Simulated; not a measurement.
**BiMo (NiAs-type structure)**

Computed with an electronic-structure code (plane waves, PAW, 420 eV cutoff): PBE, scalar-relativistic, no spin polarisation, 10×10×6 k-mesh, Gaussian smearing of 0.05 eV. The datasets are the program's generated set soft_2.

```
CELL_PARAMETERS angstrom
4.60065 0.00000 0.00000
-2.30032 3.98428 0.00000
0.00000 0.00000 5.13979
ATOMIC_POSITIONS crystal
Mo 0.00000 0.00000 0.00000
Mo 0.00000 0.00000 0.50000
Bi 0.33333 0.66667 0.25000
Bi 0.66667 0.33333 0.75000
```

The start was a prototype's sites filled with these elements, not a measured cell.

Cell and atoms are those of this level's equilibrium.

The cell has space group P6_3/mmc (read at 0.01 Å). In it the stress is 0.01, 0.01, -0.01, 0.00, 0.00, 0.00 GPa and the largest force component 0.000 eV/Å. Each change below starts from this cell, without further relaxation. Stress is in GPa, positive in compression, in the order xx, yy, zz, yz, xz, xy; energies are counted from the cell above and are free energies with the smearing's entropy, which match forces and stress in a metal.

**Question.** What happens when atom 1 (Mo) is moved by 0.08 Å along y?

**Answer.** The energy changes by 18.8 meV per cell, and the force on it along the shift is -0.517 eV/Å (−F/u = 6.47 eV/Å²). Stress: 0.16, 0.34, -0.22, 0.10, 0.00, 0.00.
```tsv
atom	Fx (eV/Å)	Fy	Fz
Mo1	0.000	-0.517	-0.006
Mo2	0.000	-0.026	0.000
Bi3	0.000	0.293	0.020
Bi4	0.000	0.250	-0.014
```
In a harmonic crystal the energy would rise by −½F·u = ½ × 6.47 × 0.08² eV = 20.7 meV, close to the run's value; the rest is anharmonic or numerical.

**Question.** What happens when atom 4 (Bi) is moved by 0.05 Å along y?

**Answer.** The energy changes by 9.8 meV per cell, and the force on it along the shift is -0.400 eV/Å (−F/u = 8.01 eV/Å²). Stress: -0.58, 0.70, 0.05, 0.00, 0.00, 0.00.
| atom | Fx (eV/Å) | Fy | Fz |
| --- | --- | --- | --- |
| Mo1 | 0.000 | 0.177 | 0.007 |
| Mo2 | 0.000 | 0.177 | -0.007 |
| Bi3 | 0.000 | 0.046 | 0.000 |
| Bi4 | 0.000 | -0.400 | 0.000 |
In a harmonic crystal the energy would rise by −½F·u = ½ × 8.01 × 0.05² eV = 10.0 meV, which matches.

**Question.** What stress follows from an engineering strain of -2 % in yz, atoms carried along?

**Answer.** 0.05, 0.09, 0.01, 1.70, 0.00, 0.00 GPa; the energy changes by 10.0 meV per cell.
The change of the stress over the strain gives a clamped-atom stiffness of about 85 GPa for this component.
In a harmonic crystal the energy would rise by V(½Cε² − σ₀ε), with σ₀ the stress of the unstrained cell, = 10.0 meV, which matches.

**Question.** What stress follows from an engineering strain of 1 % in yy, atoms carried along?

**Answer.** -0.51, -1.60, -0.89, 0.00, 0.00, 0.00 GPa; the energy changes by 4.7 meV per cell.
```tsv
atom	Fx (eV/Å)	Fy	Fz
Mo1	0.000	0.000	0.000
Mo2	0.000	0.000	0.000
Bi3	0.000	-0.064	0.000
Bi4	0.000	0.064	0.000
```
The change of the stress over the strain gives a clamped-atom stiffness of about 161 GPa for this component, a secant value that lies under the elastic constant in tension and over it in compression, by several per cent for each per cent of strain.
In a harmonic crystal the energy would rise by V(½Cε² − σ₀ε), with σ₀ the stress of the unstrained cell, = 4.7 meV, which matches.

**Question.** All atoms and the cell are disturbed at random:
```xyz
4
Lattice="4.6768 0.0164 0.0105 -2.3242 3.9694 -0.0043 0.0117 0.0012 5.0999" Properties=species:S:1:pos:R:3 pbc="T T T"
Mo   -0.0619   -0.0137   -0.0117
Mo    0.0246    0.0131    2.5663
Bi    0.0325    2.6290    1.2528
Bi    2.3750    1.3592    3.8485
```
Give the energy change, the stress and the forces.

**Answer.** 41.8 meV per cell; stress -1.90, 1.05, 0.13, -0.07, -0.34, -0.35 GPa.
| atom | Fx (eV/Å) | Fy | Fz |
| --- | --- | --- | --- |
| Mo1 | 0.420 | 0.074 | 0.054 |
| Mo2 | 0.100 | -0.044 | -0.042 |
| Bi3 | -0.213 | 0.292 | 0.163 |
| Bi4 | -0.307 | -0.321 | -0.175 |

**Question.** All atoms and the cell are disturbed at random:
```xyz
4
Lattice="4.5930 0.0152 0.0167 -2.2834 4.0028 0.0101 0.0187 0.0238 5.2036" Properties=species:S:1:pos:R:3 pbc="T T T"
Mo   -0.0329   -0.1834    0.1970
Mo   -0.1035    0.0189    2.8258
Bi    0.2802    2.9070    1.1072
Bi    2.1940    1.3112    3.7022
```
Give the energy change, the stress and the forces.

**Answer.** 1681.1 meV per cell; stress 18.81, 1.55, 1.77, -2.51, -6.22, 8.05 GPa.
| atom | Fx (eV/Å) | Fy | Fz |
| --- | --- | --- | --- |
| Mo1 | 4.853 | 3.014 | -2.360 |
| Mo2 | 0.842 | -0.032 | -0.240 |
| Bi3 | -5.985 | -3.422 | 1.981 |
| Bi4 | 0.290 | 0.440 | 0.619 |

Scalar-relativistic only: spin–orbit splittings of the heavy atoms' levels are missing.

Run times: 7 timed runs behind this (PBE single point; inputs of 4 atoms) needed 10 to 42 s of wall time each (median 33 s), on 2 threads of Arm Neoverse V2. Launch command: `dft run input.yaml --threads 2 --pin off --max-ram 2662MiB --backend cpu --events-out ev --progress --plain --runs-dir out`. The hosts were shared with other jobs. The program was a development build.
